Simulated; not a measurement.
## Structures of Y3C: which is lowest?

Plane-wave DFT with scalar-relativistic PAW potentials, cutoff 420 eV, Γ-centred meshes chosen by cell and gap, Gaussian smearing with energies taken to zero width. Every cell was relaxed (cell and atoms) in a run of its own, within the symmetry of its start. Functional: PBE.

Relaxed structures (starts from databases or built by putting these elements on another compound's sites):
A. P6_3/mmc, 8 atoms in the computed cell, a = 5.276 Å, c = 8.146 Å; sites (symmetry × multiplicity) Y -6m2 × 2 + 3m. × 4, C -6m2 × 2; start: built
B. Pm-3m, 4 atoms in the computed cell, a = 4.937 Å; sites (symmetry × multiplicity) Y 4/mm.m × 3, C m-3m × 1; start: built

Question: Rank them by energy. Could pressure change the order?

Answer:
```csv
structure,group,E − E(lowest) (meV/atom),V (Å³/atom),gap on mesh (eV)
B,Pm-3m,0.0,30.09,0.00
A,P6_3/mmc,273,24.55,0.00
```

B is lowest, 273 meV/atom under A. A is denser by 5.54 Å³/atom, so pressure favours it: ΔE/ΔV, with ΔE in eV and 1 eV/Å³ = 160.2 GPa, gives about 8 GPa for equal enthalpy if both cells were rigid, a rough figure since the two compress differently. Other structures may lie lower than all of these, and vibrations aren't counted.

Time and hardware: of two timed runs behind this (PBE cell relaxation; inputs of 4 to 8 atoms), the shorter needed 41 s of wall time and the longer 3.7 min, on one thread of Arm Neoverse V1. Launch command: `dft run input.yaml --threads 1 --pin off --max-ram 2560MiB --backend cpu --events-out ev --progress --plain --runs-dir out`. The hosts were shared with other jobs. The program was a development build.
